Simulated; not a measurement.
Computed with DFT PBE, scalar-relativistic, plane waves, PAW. Cutoff 420 eV, Γ-centred meshes of about 0.25 Å⁻¹ or finer for metals and 0.3 Å⁻¹ for insulators (2π included), Gaussian smearing. No spin polarisation.

A search for Ag2WS4 relaxed 25 candidates briefly (structure types from databases with the species swapped and random cells on Wyckoff sites, of up to 7 atoms) and refined the best few, then tested the leader with random kicks.

Energies over the elements count from the elements' standard structures at the same level, with no fitted energy shifts.

Question: What is the best cell found for Ag2WS4?

Answer: Space group I-42m (No. 121), tetragonal, a = 5.934 Å, c = 10.593 Å. Ag is surrounded by 4 S at 2.55 Å; W has 4 S at 2.22 Å; S has 1 W at 2.22 Å and 2 Ag at 2.55 Å. It came from a cell built on the sites of a database cell of CdAg2I4 (I-42m). The next of the refined candidates lies 25 meV/atom higher. Its energy over the elements is −0.306 eV/atom, and it has a gap of 0.36 eV on the mesh. Its phonons weren't computed. With its atoms moved at random it came back.

```cif
data_structure
_symmetry_space_group_name_H-M 'I-42m'
_symmetry_Int_Tables_number 121
_cell_length_a 5.9342
_cell_length_b 5.9342
_cell_length_c 10.5929
_cell_angle_alpha 90.000
_cell_angle_beta 90.000
_cell_angle_gamma 90.000
_cell_volume 373.03
loop_
_atom_site_label
_atom_site_type_symbol
_atom_site_symmetry_multiplicity
_atom_site_Wyckoff_symbol
_atom_site_fract_x
_atom_site_fract_y
_atom_site_fract_z
_atom_site_occupancy
Ag1 Ag 4 d 0.50000 0.00000 0.25000 1
W1 W 2 a 0.00000 0.00000 0.00000 1
S1 S 8 i 0.77919 0.22081 0.11537 1
```

It is the lowest that this search found, not a proven ground state; larger cells weren't tried, and a mixture of other phases may lie lower. Spin–orbit coupling, which can matter for W, is left out. Kohn–Sham gaps at this level usually fall short of measured ones. The reference form of S is held partly by dispersion forces, which this level lacks. Small gaps are read on the mesh alone, and bands can cross between its points. The runs of the search kept here took about 200 CPU minutes on Intel(R) Xeon(R) Platinum 8259CL CPU @ 2.50GHz (Skylake/Cascade Lake), a shared host. Some candidate types were left out of the draw beforehand, so a known form may be missing.
